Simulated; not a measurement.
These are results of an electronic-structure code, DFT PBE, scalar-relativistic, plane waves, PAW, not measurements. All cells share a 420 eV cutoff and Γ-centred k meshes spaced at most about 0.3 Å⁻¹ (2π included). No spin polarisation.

Each guess is relaxed in cell and atoms at zero pressure, on a coarse mesh first where it starts far from rest and then on a converged one. The steps can't lower the symmetry of the start, but it can rise. Energies are static (0 K, no zero-point motion).

Two unrelaxed guesses for SiGe₂C₃:

Guess 1.

```
Si Ge C
1.0
     3.03995    1.75512    5.76063
    -3.03995    1.75512    5.76063
     0.00000   -3.51024    5.76063
Si Ge C
2 4 6
Direct
  0.00000 0.00000 0.00000
  0.66667 0.66667 0.66667
  0.33333 0.33333 0.33333
  0.83333 0.50000 0.16667
  0.50000 0.16667 0.83333
  0.16667 0.83333 0.50000
  0.87167 0.87167 0.87167
  0.53833 0.53833 0.53833
  0.20500 0.20500 0.20500
  0.70500 0.37167 0.03833
  0.37167 0.03833 0.70500
  0.03833 0.70500 0.37167
```

Guess 2.

```
Si Ge C
1.0
     3.51024    0.00000    0.00000
    -1.75512    3.03995    0.00000
     0.00000    0.00000   17.28188
Si Ge C
2 4 6
Cartesian
  1.7551 1.0133 2.8804
  1.7551 1.0133 8.6409
  0.0000 2.0266 0.0000
  0.0000 2.0266 5.7606
  0.0000 2.0266 11.5213
  1.7551 1.0133 14.4015
  0.0000 2.0266 2.2178
  0.0000 2.0266 7.9785
  0.0000 2.0266 13.7391
  1.7551 1.0133 5.0982
  1.7551 1.0133 10.8587
  1.7551 1.0133 16.6195
```

**Question.** Where do they end, and which end is lower?

**Answer.** Guess 1 ends lower, by 7 meV/atom. Guess 1: R3 at 15.4 Å³/atom → R3 at 11.6 Å³/atom; Guess 2: P3m1 at 15.4 Å³/atom → P3m1 at 11.6 Å³/atom. Counting C atoms around Ge and Si (those within 1.25 times the shortest such distance or 1.15 times the sum of covalent radii), the end of guess 1 and the end of guess 2 both have Si 4, Ge 4. End of guess 1. Conventional cell: a = 5.534 Å, c = 15.773 Å. Si on its first site has 4 C at 1.91–1.92 Å; around Ge on a site of symmetry 3 lie 4 C at 1.97–2.01 Å; around C on a site of symmetry 3 lie 1 Si at 1.91 Å and 3 Ge at 1.97 Å; 5 more sites not described. End of guess 2. Conventional cell: a = 3.196 Å, c = 15.777 Å. Si on its first site is surrounded by 4 C at 1.90–1.94 Å; Ge on its first site is surrounded by 4 C at 1.97–2.01 Å; C on its first site is surrounded by 3 Si at 1.94 Å and 1 Ge at 2.01 Å; 9 more sites not described.

Ends held by symmetry can be saddle points. Even the lowest of the cells shown lies +0.24 eV/atom against the elements. Some types were kept out of the candidates beforehand, so the set may lack a known form.
